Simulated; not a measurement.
Start of a relaxation of Al5CrN6:

```cif
data_structure
_symmetry_space_group_name_H-M 'P-3m1'
_symmetry_Int_Tables_number 164
_cell_length_a 3.2928
_cell_length_b 3.2928
_cell_length_c 16.1316
_cell_angle_alpha 90.000
_cell_angle_beta 90.000
_cell_angle_gamma 120.000
_cell_volume 151.48
loop_
_atom_site_label
_atom_site_type_symbol
_atom_site_symmetry_multiplicity
_atom_site_Wyckoff_symbol
_atom_site_fract_x
_atom_site_fract_y
_atom_site_fract_z
_atom_site_occupancy
Al1 Al 2 d 0.33333 0.66667 0.83333 1
Al2 Al 2 d 0.66667 0.33333 0.66667 1
Al3 Al 1 b 0.00000 0.00000 0.50000 1
Cr1 Cr 1 a 0.00000 0.00000 0.00000 1
N1 N 2 c 0.00000 0.00000 0.75000 1
N2 N 2 d 0.33333 0.66667 0.58333 1
N3 N 2 d 0.33333 0.66667 0.08333 1
```

Method: DFT PBE, scalar-relativistic, plane waves, PAW. Cutoff 420 eV, Gaussian smearing, Γ-centred meshes. Cell and atoms relax first on a coarse mesh and then on a finer one. In between, the cell is made exact in the group found at 0.06 Å. In metals the finer mesh still leaves noise of several meV/atom or more. The steps can't lower the symmetry of their start. Collinear spin, starting moments Cr 3.0 μB.

A guess keeps its type if space group and coordination stay and the shape of the cell changes little (axis ratios within about 15 %, angles within 6°); the volume may change.

Question: Does it keep its structure type, or change into something else?

Answer: It keeps its type. The symmetry stays P-3m1 (No. 164). The volume per atom shrinks by 32.1 %, from 12.6 to 8.6 Å³. The shortest distance goes from 2.33 Å (Al–N and Cr–N) to 2.03 Å (Al–N). The ratio c/a of the conventional cell changes by a factor of 1.00. Counting neighbours within 15 % of an atom's shortest distance, the start has Al 6, Cr 6, N 6 and the end Al 6, Cr 6, N 6.

The last run used collinear spin, a 12×12×4 mesh (in the run's order of axes) for its 12-atom cell and Gaussian smearing of 0.10 eV. The magnetic state reached may not be the lowest. Symmetry constrained the relaxation, so the result can be a saddle point.

Wall times with 12 atoms in the input, where recorded: PBE single point, 20 s; PBE cell relaxation (3 runs), 55 s to 7.5 min each. They ran on one thread of Intel Xeon at 2.5 GHz (Skylake/Cascade Lake). Launch command: `dft run input.yaml --threads 1 --pin off --max-ram 2560MiB --backend cpu --events-out ev --progress --plain --runs-dir out`. Each time covers all that its run computed. The hosts were shared, and the program was a development build.
